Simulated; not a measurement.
# CuCl: a single-point run

The task is a single-point run on CuCl. The structure is shown as the input types it. The cell is built on a prototype (rocksalt) and needn't be the phase found in nature.

Program: an electronic-structure code. Level of theory: density functional or hybrid calculation with the settings of its input, plane waves (as first typed). These are calculated values, not measurements.

1 further run of the same task is left out (it didn't finish).

## 1. Starting point

Symmetry: Fm-3m, No. 225, cubic system. The conventional cell has a = 5.082 Å, b = 5.082 Å, c = 5.082 Å, α = 90.00°, β = 90.00°, γ = 90.00°. Cu (site symmetry m-3m) has 6 Cl at 2.54 Å as nearest neighbours. Cl (site symmetry m-3m) has 6 Cu at 2.54 Å as nearest neighbours.

As a file:

```cif
data_structure
_symmetry_space_group_name_H-M 'Fm-3m'
_symmetry_Int_Tables_number 225
_cell_length_a 5.0815
_cell_length_b 5.0815
_cell_length_c 5.0815
_cell_angle_alpha 90.000
_cell_angle_beta 90.000
_cell_angle_gamma 90.000
_cell_volume 131.22
loop_
_atom_site_label
_atom_site_type_symbol
_atom_site_symmetry_multiplicity
_atom_site_Wyckoff_symbol
_atom_site_fract_x
_atom_site_fract_y
_atom_site_fract_z
_atom_site_occupancy
Cu1 Cu 4 a 0.00000 0.00000 0.00000 1
Cl1 Cl 4 b 0.50000 0.00000 0.00000 1
```

## 2. Running it

Contents of input.yaml:

```yaml
crystal:
  lattice:
    - [0.0, 2.540771917, 2.540771917]
    - [2.540771917, 0.0, 2.540771917]
    - [2.540771917, 2.540771917, 0.0]
  atoms:
    - { symbol: Cu, position: [0.0, 0.0, 0.0] }
    - { symbol: Cl, position: [0.5, 0.5, 0.5] }
kpoints:
  mp_grid: { grid: [6, 6, 6] }
hamiltonian:
  xc: pbesol
scf:
  occupations: { method: fixed }
  n_extra_bands: 4
  convergence: { dr2_threshold: 1.0e-20 }
  max_iter: 81
output:
  forces: true
  stress: true
  eigenvalues: true
```

On the command line:

```
$ dft run input.yaml --threads 4 --pin off --max-ram 3686MiB --backend cpu --events-out ev --progress --plain --runs-dir out
```

**Question.** How will this run end, and is anything wrong with its input?

The program finished normally. That alone doesn't make the input a sound one.

The suspect setting: scf.convergence.dr2_threshold is 1.0e-20. The risk: threshold needlessly tight. Once met, so tight a threshold does no harm; it costs cycles.

To check: delete scf.convergence.dr2_threshold (the default then holds).

Timing: two timed runs behind this (inputs of 2 atoms) needed 1.4 s of wall time each, on 4 threads (processor not recorded). Among them: PBEsol single point, 1.4 s. The program was a development build.
